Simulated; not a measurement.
# TiH2: how well frozen cores do, part 2 of 2

The same cell of TiH2 is computed with full-potential LAPW, frozen-core PAW and datasets made for this crystal, to set the results side by side. The cell is first relaxed from a guess with PAW; it needn't be the stable phase of this composition.

DFT PBE; a cell built from a prototype (fluorite type), not taken from measurement. «Crystal datasets» are all-electron PAW datasets made for this crystal.

### 3 Full-potential LAPW

input.yaml reads:

```yaml
crystal:
  lattice:
    - [0.0, 2.2119148615, 2.2119148615]
    - [2.2119148615, 0.0, 2.2119148615]
    - [2.2119148615, 2.2119148615, 0.0]
  atoms:
    - { symbol: Ti, position: [0.0, 0.0, 0.0] }
    - { symbol: H, position: [0.25, 0.25, 0.25] }
    - { symbol: H, position: [0.75, 0.75, 0.75] }
kpoints:
  mp_grid: { grid: [12, 12, 12] }
  band_path:
    path:
      - [0.0, 0.0, 0.0]
      - [0.5, 0.0, 0.5]
      - [0.625, 0.25, 0.625]
      - [0.375, 0.375, 0.75]
      - [0.0, 0.0, 0.0]
      - [0.5, 0.5, 0.5]
      - [0.5, 0.25, 0.75]
      - [0.5, 0.0, 0.5]
    npoints: 14
scf:
  occupations: { method: fermi_dirac, width: 0.08 }
hamiltonian:
  xc: pbe
  pseudopotentials: { kind: all_electron, lapw: { basis_error: 0.001 } }
output:
  forces: true
  stress: true
  eigenvalues: true
  populations: true
  dos: { projected: true, de: 0.2, e_range: [-14, 8] }
```

The run is started by

```bash
$ dft run input.yaml --threads 1 --pin off --max-ram 3072MiB --backend cpu --events-out ev --progress --plain --runs-dir out
```

The log of the run:

```text
Ti: projections on atomic orbitals take those of the free atom 1s2 2s2 2p6 3s2 3p6 3d2 4s2, of charge +0.00 (hamiltonian.pseudopotentials.projection_atoms)
H: projections on atomic orbitals take those of the free atom 1s1, of charge +0.00 (hamiltonian.pseudopotentials.projection_atoms)
LAPW: plane waves up to 8.914 Å⁻¹, error target 1.0e-3 eV per atom; small_component_spin mean_spin; H in spheres of 0.644 Å, 1 of its electrons in bands, Dirac shells []; Ti in spheres of 1.271 Å, 12 of its electrons in bands, Dirac shells []
Engine: dft
Pseudopotentials: kind: all_electron
Pseudopotential: Ti, LAPW, valence charge 12, Koelling and Harmon's equation, gaussian nucleus
Pseudopotential: H, LAPW, valence charge 1, Koelling and Harmon's equation, gaussian nucleus
Functional definition: PBE
  parameter kappa = 0.804
  parameter beta = 0.06672455060314922
  exchange = pbe_x(kappa = kappa, mu = beta*pi^2/3)
  correlation = pbe_c(beta = beta)
Crystal: 3 atoms, lattice volume = 21.644 Å³
Basis set: ecut = 302.76117501280015 eV, 259 PW (Γ), exchange–correlation at level 2
Bands: 11, of which v1, the nominal top of the filled ones, is band 7 counted from 1 (6 counted from 0)
Symmetry: 48 space group operations
Space group: Fm-3m (ITA 225), of the structure as read, at distance tolerance 2.8e-5 Å
k-points: 72 of 1728
Non-local potential: Ti, projectors of the file, none
Non-local potential: H, projectors of the file, none
Initial density: superposition of atomic densities (chi_scale 0.1, normalization cell, long waves kept (reshape's long-wave potential 0.00 eV rms))
Initial wavefunctions: plane waves of lowest kinetic energy (no species holds an atomic orbital)
Functional: x = pbe(κ = 0.804, μ = 0.2195149727645171), c = pbe(β = 0.06672455060314922)
iter 1 solved again at ethr=8.43e-3 eV; its pass at ethr=1.00e-1 eV (dr2=1.18e0 eV) is discarded
SCF iter   1: F=—  HF=-23267.347287 eV  |F-HF|=—  |Δ(HF+E_count)|=         —  Δρ=8.00e-2  dr2=1.18e0  ethr=8.43e-3  ⟨swp⟩=2.0  Hψ=5905  notcnv=0
preconditioner: auto → none  [metal: Δε(μ)=0.019 eV  Ē_g=8.031 eV  σ=0.080 eV  W_gap=0.06  n_scr=8 (ndim 8)  ℏωp=19.6 eV  f_vac=0.000  D(μ)=1.54/eV (n_scr^D=14)  sad-step TF]
SCF iter   2: F=—  HF=-23266.657737 eV  |F-HF|=—  |Δ(HF+E_count)|=   6.90e-1  Δρ=3.00e-2  dr2=1.80e-1  ethr=8.43e-3  ⟨swp⟩=2.2  Hψ=2533  notcnv=0
SCF iter   3: F=—  HF=-23266.582796 eV  |F-HF|=—  |Δ(HF+E_count)|=   7.49e-2  Δρ=1.29e-2  dr2=3.43e-2  ethr=1.28e-3  ⟨swp⟩=2.0  Hψ=2520  notcnv=0
iter 4 solved again at ethr=3.47e-7 eV; its pass at ethr=2.45e-4 eV (dr2=4.86e-5 eV) is discarded
SCF iter   4: F=—  HF=-23266.576215 eV  |F-HF|=—  |Δ(HF+E_count)|=         —  Δρ=8.81e-4  dr2=4.73e-5  ethr=3.47e-7  ⟨swp⟩=3.0  Hψ=4138  notcnv=0
the basis was enlarged: its passes take 76.0 KiB over the memory plan, 1 of 1 planned eigensolver slots
SCF iter   5: F=—  HF=-23266.576217 eV  |F-HF|=—  |Δ(HF+E_count)|=   1.16e-6  Δρ=2.36e-4  dr2=1.09e-5  ethr=3.38e-7  ⟨swp⟩=3.0  Hψ=2540  notcnv=0
SCF iter   6: F=—  HF=-23266.576210 eV  |F-HF|=—  |Δ(HF+E_count)|=   6.55e-6  Δρ=1.67e-5  dr2=4.50e-8  ethr=7.81e-8  ⟨swp⟩=2.0  Hψ=2281  notcnv=0
SCF iter   7: F=-23266.576210 eV  HF=-23266.576210 eV  |F-HF|=3.04e-9  |Δ(HF+E_count)|=   5.15e-9  Δρ=2.74e-6  dr2=1.36e-9  ethr=3.21e-10  ⟨swp⟩=2.7  Hψ=2346  notcnv=0
SCF 1 converged in 7 iterations: F = -23266.576210 eV  dr2 = 1.36e-9
NSCF: frozen V_eff on 99 k-points
SCF converged after 7 iterations
Free energy (F): -23266.576210 eV
Harris-Foulkes:  -23266.576210 eV  (|F-HF|=3.04e-9)
Internal energy: -23266.540742 eV  (E = F + TS)
E sigma→0 (E₀):  -23266.558476 eV
Entropy (-TS):   -0.035468 eV (-11.823 meV/atom)
Fermi energy:    12.323227 eV
--- Per-component energies (eV) ---
  E_band       = -169.234436
  E_kinetic    = 23489.308799
  E_xc         = -1168.988724
  E_electrostatic = -45586.860817  (all electrons and nuclei)
  E_smearing   = -0.035468  (= −TS)
  E_closure    = 0.000000  (closes the sum)
  E_atoms      = -23251.597544  (free atoms, spherical and without spin; not in F)
  Σ components = -23266.576210   (vs F -23266.576210, Δ=0.00e0)
  Basis errors (estimates in eV, not in F): energy 3.9e-4 per atom: plane waves 3.5e-4 (2.2e-4 summed), levels above the bands 8.4e-37, relativity 5.2e-9, radial functions 4.1e-5, core shells 1.0e-6; eigenvalues (radial functions only) 5.7e-6; not estimated: angular momenta, meshes, grids; target (lapw.basis_error) 1.0e-3; muffin-tin radii H 0.644 Å, Ti 1.271 Å
--- Forces (eV/Å), atoms counted from 1 ---
  atom   1  Ti    -0.00000000     0.00000000    -0.00000000
  atom   2  H     -0.00000000    -0.00000000    -0.00000000
  atom   3  H     -0.00000000     0.00000000     0.00000000
  max |Σ_I F_I| component: 1.88e-18 eV/Å
--- Stress (GPa, compression-positive) ---
       -0.026032      -0.000000       0.000000
       -0.000000      -0.026032      -0.000000
        0.000000      -0.000000      -0.026032
  P = ⅓ Tr σ = -0.0260 GPa (-0.260 kbar)
--- Band table (eV; the first three rows and the last of 72) ---
  k-point 0: bands = ["-44.9014", "-20.9828", "-20.9828", "-20.9828", "1.7832", "12.0629", "12.0629", "12.0629", "12.8013", "13.8263", "13.8263"]
  k-point 1: bands = ["-44.8975", "-21.0103", "-20.9862", "-20.9862", "1.9546", "10.8853", "12.1325", "12.1325", "13.7836", "13.7836", "14.0954"]
  k-point 2: bands = ["-44.8871", "-21.0846", "-20.9954", "-20.9954", "2.4449", "9.6033", "12.2887", "12.2887", "13.7220", "13.7220", "15.6570"]
  k-point 71: bands = ["-44.8250", "-21.2436", "-21.2436", "-21.1185", "6.6781", "6.6781", "10.2530", "13.2964", "14.7470", "16.2759", "16.2759"]
--- Löwdin populations: 3 sites ---
  site symbol       q [e]
     0     Ti     21.4612
     1      H      1.2291
     2      H      1.2291
  spilling = 0.003355 (of n_electrons = 24.000000)
```

It took 11 s on 1 thread of Arm Neoverse V1, shared host; peak memory 0.29 GiB.

Result: pressure -0.03 GPa; no gap.

At the corners of the path (eV, zero at the Fermi level):

```
point  band 4  band 5  band 6  band 7  band 8  band 9  band 10
    Γ  -33.31  -10.54   -0.26   -0.26   -0.26    0.48     1.50
    X  -33.44   -5.96   -5.24   -3.00    2.39    2.42     2.42
    U  -33.41   -5.98   -5.40   -2.25    1.50    2.05     3.51
    K  -33.41   -5.98   -5.40   -2.25    1.50    2.05     3.51
    Γ  -33.31  -10.54   -0.26   -0.26   -0.26    0.48     1.50
    L  -33.36   -7.31   -5.18   -0.15   -0.15    2.30     2.30
    W  -33.44   -5.65   -5.65   -2.07    0.97    2.42     3.95
    X  -33.44   -5.96   -5.24   -3.00    2.39    2.42     2.42
```

States per cell in windows of 1 eV (zero at the Fermi level; grid of 0.20 eV, so sharp peaks spill over the borders):

```
from  to  total  Ti 3d  H 1s
 -10  -9   0.14   0.00  0.07
  -9  -8   0.26   0.01  0.14
  -8  -7   0.50   0.08  0.29
  -7  -6   0.72   0.19  0.43
  -6  -5   1.64   0.55  1.03
  -5  -4   0.50   0.23  0.27
  -4  -3   0.15   0.08  0.07
  -3  -2   0.27   0.22  0.03
  -2  -1   0.77   0.71  0.02
  -1   0   0.82   0.78  0.01
   0   1   1.53   1.50  0.00
   1   2   1.94   1.87  0.02
   2   3   2.21   2.09  0.08
   3   4   0.61   0.43  0.13
   4   5   0.76   0.39  0.22
```

### 4 Frozen-core PAW

Changes to input.yaml since step 3:

```diff
@@ -26,3 +26,3 @@
   xc: pbe
-  pseudopotentials: { kind: all_electron, lapw: { basis_error: 0.001 } }
+  pseudopotentials: { kind: paw }
 output:
@@ -31,3 +31,9 @@
   eigenvalues: true
+  efg: { contact_densities: true }
   populations: true
+  bader: true
   dos: { projected: true, de: 0.2, e_range: [-14, 8] }
+  write_density: true
+  write_potential: true
+  elf: true
+  volumetric_format: npy
```

The run is started by

```bash
$ dft run input.yaml --threads 1 --pin off --max-ram 3072MiB --backend cpu --events-out ev --progress --plain --runs-dir out
```

The log of the run:

```text
[... 9 set-up lines as earlier in the session ...]
Crystal: 3 atoms, lattice volume = 21.644 Å³
Basis set: ecut = 420 eV, 411 PW (Γ), exchange–correlation on 48×48×48 points (8 copies of the dense FFT grid, shifted against one another)
Bands: 11, of which v1, the nominal top of the filled ones, is band 7 counted from 1 (6 counted from 0)
[... 2 set-up lines as earlier in the session ...]
k-points: 72 of 1728
[... 8 set-up lines as earlier in the session ...]
SCF iter   1: F=—  HF=-2532.907628 eV  |F-HF|=—  |Δ(HF+E_count)|=         —  Δρ=4.65e-3  dr2=2.18e-3  ethr=1.77e-3  ⟨swp⟩=4.3  Hψ=4046  notcnv=0
preconditioner: auto → none  [metal: Δε(μ)=0.040 eV  Ē_g=6.923 eV  σ=0.080 eV  W_gap=0.12  n_scr=8 (ndim 8)  ℏωp=19.6 eV  f_vac=0.000  D(μ)=1.76/eV (n_scr^D=14)  sad-step TF]
SCF iter   2: F=—  HF=-2532.907568 eV  |F-HF|=—  |Δ(HF+E_count)|=   6.02e-5  Δρ=2.69e-3  dr2=7.10e-4  ethr=1.56e-5  ⟨swp⟩=1.0  Hψ=1368  notcnv=0
SCF iter   3: F=—  HF=-2532.907773 eV  |F-HF|=—  |Δ(HF+E_count)|=   2.05e-4  Δρ=9.16e-4  dr2=1.78e-4  ethr=5.07e-6  ⟨swp⟩=2.1  Hψ=1044  notcnv=0
SCF iter   4: F=—  HF=-2532.907712 eV  |F-HF|=—  |Δ(HF+E_count)|=   6.15e-5  Δρ=1.79e-4  dr2=3.28e-6  ethr=1.27e-6  ⟨swp⟩=2.8  Hψ=1358  notcnv=0
SCF iter   5: F=—  HF=-2532.907705 eV  |F-HF|=—  |Δ(HF+E_count)|=   6.68e-6  Δρ=1.72e-5  dr2=3.19e-8  ethr=2.34e-8  ⟨swp⟩=2.1  Hψ=920  notcnv=0
SCF iter   6: F=-2532.907705 eV  HF=-2532.907705 eV  |F-HF|=5.46e-11  |Δ(HF+E_count)|=  7.71e-10  Δρ=1.43e-6  dr2=1.32e-10  ethr=2.28e-10  ⟨swp⟩=4.7  Hψ=3839  notcnv=0
SCF 1 converged in 6 iterations: F = -2532.907705 eV  dr2 = 1.32e-10
NSCF: frozen V_eff on 99 k-points
SCF converged after 6 iterations
Free energy (F): -2532.907705 eV
Harris-Foulkes:  -2532.907705 eV  (|F-HF|=5.46e-11)
Internal energy: -2532.872241 eV  (E = F + TS)
E sigma→0 (E₀):  -2532.889973 eV
Entropy (-TS):   -0.035464 eV (-11.821 meV/atom)
Fermi energy:    11.994848 eV
--- Per-component energies (eV) ---
  E_band       = -173.810003
  E_kinetic    = 302.507388
  E_local      = -881.681812  (includes V_loc(G=0)·N_el)
  E_nonlocal   = 10.459933
  E_hartree    = 357.306036
  E_xc         = -117.224568
  E_vxc        = -147.664871  (∫ρ·V_xc dr)
  E_paw        = -1048.604418  (= ΣΔE_a)
  E_vpaw       = -172.040604  (= ΣTr[D̂ρ^β])
  E_aug_tail   = -0.002080  (compensation charges beyond the density's cutoff)
  E_ewald      = -1155.632719
  E_smearing   = -0.035464  (= −TS)
  E_closure    = -0.000000  (closes the sum)
  Σ components = -2532.907705   (vs F -2532.907705, Δ=0.00e0)
--- Forces (eV/Å), atoms counted from 1 ---
  atom   1  Ti    -0.00000000     0.00000000     0.00000000
  atom   2  H     -0.00000000     0.00000000    -0.00000000
  atom   3  H      0.00000000     0.00000000    -0.00000000
  max |Σ_I F_I| component: 6.87e-19 eV/Å
--- Stress (GPa, compression-positive) ---
       -0.000301       0.000000       0.000000
        0.000000      -0.000301      -0.000000
        0.000000      -0.000000      -0.000301
  P = ⅓ Tr σ = -0.0003 GPa (-0.003 kbar)
--- PAW observables at the nuclei: V_zz in 10²¹ V/m², potentials from the cell's mean, atoms counted from 1 ---
  atom   1  Ti V_zz =    +0.000000   η = 0.0000   by run symmetry: forbidden
            electrostatic potential = -2529.227813 V   contact ρ = 56781.157946 e/Å³
  atom   2  H  V_zz =    -0.000000   η = 0.0000   by run symmetry: forbidden
            electrostatic potential = -45.727849 V   contact ρ = 3.018144 e/Å³
  atom   3  H  V_zz =    -0.000000   η = 0.0000   by run symmetry: forbidden
            electrostatic potential = -45.727849 V   contact ρ = 3.018144 e/Å³
--- Band table (eV; the first three rows and the last of 72) ---
  k-point 0: bands = ["-45.2275", "-21.3082", "-21.3082", "-21.3082", "1.4531", "11.7346", "11.7346", "11.7346", "12.4736", "13.4979", "13.4979"]
  k-point 1: bands = ["-45.2237", "-21.3357", "-21.3116", "-21.3116", "1.6246", "10.5574", "11.8042", "11.8042", "13.4552", "13.4552", "13.7673"]
  k-point 2: bands = ["-45.2132", "-21.4101", "-21.3207", "-21.3207", "2.1153", "9.2757", "11.9604", "11.9604", "13.3936", "13.3936", "15.3291"]
  k-point 71: bands = ["-45.1511", "-21.5692", "-21.5692", "-21.4439", "6.3498", "6.3498", "9.9249", "12.9687", "14.4192", "15.9490", "15.9490"]
--- Löwdin populations: 3 sites ---
  site symbol       q [e]
     0     Ti     11.4800
     1      H      1.2173
     2      H      1.2173
  spilling = 0.006102 (of n_electrons = 14.000000)
--- Bader charges: 3 sites ---
  site symbol  charge [e]  shift [e]
     0     Ti      1.4007     0.0005
     1      H     -0.7003     0.0003
     2      H     -0.7003     0.0003
  estimated error of the sums over rays = 5.2e-4 e
```

Wall time 17 s (1 thread of Arm Neoverse V1, shared host); peak memory 0.32 GiB.

Result: pressure 0.00 GPa; no gap.

```
atom  Bader charge (e)  basin volume (Å³)
 Ti1             +1.40              10.08
  H2             -0.70               5.78
```

The fields are shown in the conventional cell of this run's space group, carried over from its grid by interpolation.

Density in a lattice plane of the grid's cell (edges 4.42 and 4.42 Å, at 0.250 of the third edge), which holds H.

Ten even steps from '0' (0.20 e/Å³) to '9' (1.53 e/Å³):
```
000000000000000000000000
000001110000000001110000
000012321000000012321000
000135763100000135763100
000148984100000148984100
000136753100000136753100
000012321000000012321000
000001110000000001110000
000000000000000000000000
000000000000000000000000
000000000000000000000000
000001110000000001110000
000012321000000012321000
000135763100000135763100
000148984100000148984100
000136753100000136753100
000012321000000012321000
000001110000000001110000
000000000000000000000000
000000000000000000000000
```
Columns run along the first of these edges and rows up along the second, over one cell in 24 and 20 even steps from the bottom left corner. Atoms in the plane (fractional): H at (0.25, 0.25), H at (0.75, 0.75), H at (0.25, 0.75), H at (0.75, 0.25).

ELF in the same plane.

Ten even steps from '0' (0.11) to '9' (1.00):
```
000012221000000012221000
000245654200000245654200
002578987520002578987520
014799999741014799999741
125899999852125899999852
014799999741014799999741
002578987520002578987520
000245654200000245654200
000012221000000012221000
000001110000000001110000
000012221000000012221000
000245654200000245654200
002578987520002578987520
014799999741014799999741
125899999852125899999852
014799999741014799999741
002578987520002578987520
000245654200000245654200
000012221000000012221000
000001110000000001110000
```
Columns run along the first of these edges and rows up along the second, over one cell in 24 and 20 even steps from the bottom left corner. Atoms in the plane (fractional): H at (0.25, 0.25), H at (0.75, 0.75), H at (0.25, 0.75), H at (0.75, 0.25).

Both are smooth fields of the valence electrons: close to the nuclei they are not physical.

Maxima of ELF outside the ion cores: 1.00 at H.

### 5 Datasets made for this crystal

Changes to input.yaml since step 4:

```diff
@@ -21,3 +21,3 @@
       - [0.5, 0.0, 0.5]
-    npoints: 14
+    npoints: 8
 scf:
@@ -26,3 +26,3 @@
   xc: pbe
-  pseudopotentials: { kind: paw }
+  pseudopotentials: { kind: all_electron, datasets: crystal }
 output:
@@ -32,8 +32 @@
   efg: { contact_densities: true }
-  populations: true
-  bader: true
-  dos: { projected: true, de: 0.2, e_range: [-14, 8] }
-  write_density: true
-  write_potential: true
-  elf: true
-  volumetric_format: npy
```

The run is started by

```bash
$ dft run input.yaml --threads 1 --pin off --max-ram 3072MiB --backend cpu --events-out ev --progress --plain --runs-dir out
```

The log of the run (excerpt; [...] marks lines left out):

```text
[...]
band count auto-derived: 13 (N_el = 14.0; filled up to band 7; 11 by the electrons, moments and atoms)
[...]
[... 1 set-up line as earlier in the session ...]
Pseudopotential: Ti, paw, valence charge 12, recommended cutoff 340 eV (normal), Koelling and Harmon's equation, gaussian nucleus
Pseudopotential: H, paw, valence charge 1, recommended cutoff 340 eV (normal), Koelling and Harmon's equation, gaussian nucleus
[... 1 set-up line as earlier in the session ...]
[...]
Crystal: 3 atoms, lattice volume = 21.644 Å³
Basis set: ecut = 340 eV, 331 PW (Γ), exchange–correlation on 40×40×40 points (8 copies of the dense FFT grid, shifted against one another)
Bands: 13, of which v1, the nominal top of the filled ones, is band 7 counted from 1 (6 counted from 0)
[... 2 set-up lines as earlier in the session ...]
k-points: 72 of 1728
[...]
  atom   3  H     -0.00000000    -0.00000000     0.00000000
[...]
--- Stress (GPa, compression-positive) ---
       -0.024088      -0.000000       0.000000
        0.000000      -0.024088       0.000000
        0.000000       0.000000      -0.024088
  P = ⅓ Tr σ = -0.0241 GPa (-0.241 kbar)
--- PAW observables at the nuclei: V_zz in 10²¹ V/m², potentials from the cell's mean, atoms counted from 1 ---
  atom   1  Ti V_zz =    +0.000000   η = 0.0000   by run symmetry: forbidden
            electrostatic potential = -2529.132007 V   contact ρ = 56828.565295 e/Å³
  atom   2  H  V_zz =    -0.000000   η = 0.0000   by run symmetry: forbidden
            electrostatic potential = -45.754681 V   contact ρ = 3.020867 e/Å³
  atom   3  H  V_zz =    -0.000000   η = 0.0000   by run symmetry: forbidden
            electrostatic potential = -45.754681 V   contact ρ = 3.020867 e/Å³
--- Band table (eV; the first three rows and the last of 72) ---
  k-point 0: bands = ["-44.9016", "-20.9830", "-20.9830", "-20.9830", "1.7833", "12.0627", "12.0627", "12.0627", "12.8016", "13.8261", "13.8261"]
[...]
```

Wall time 9.9 s (1 thread of Arm Neoverse V1, shared host); peak memory 0.4 GiB.

In short: pressure -0.02 GPa.

```
atom  contact density (e/Å³)
 Ti1                56828.57
  H2                3.020867
```

### 6 Side by side

| method | pressure (GPa) | SCF cycles, all passes |
| --- | --- | --- |
| LAPW | -0.03 | 7 |
| PAW | 0.00 | 6 |
| crystal datasets | -0.02 | 7 |

### 7 What came out

This closing draws on all 2 parts.

```
           quantity                                             value
           pressure  LAPW -0.03, PAW 0.00, crystal datasets -0.02 GPa
         gap (LAPW)                                              none
Bader charges (PAW)                             Ti1 +1.40, H2 -0.70 e
  highest ELF (PAW)                               1.00, 0.00 Å from H
```

What this shows: The pressure is within half a GPa of zero, so the volume is close to equilibrium at this level. There is no gap at this level: the crystal is a metal or semimetal here, or the functional closes a real gap. Within 0.3 eV of the Fermi level the largest projected share is Ti 3d (100 %). The projection holds only the free atom's occupied shells (Ti 4s, Ti 3d, H 1s in this range). In pressure, PAW differs from LAPW by +0.03 GPa.
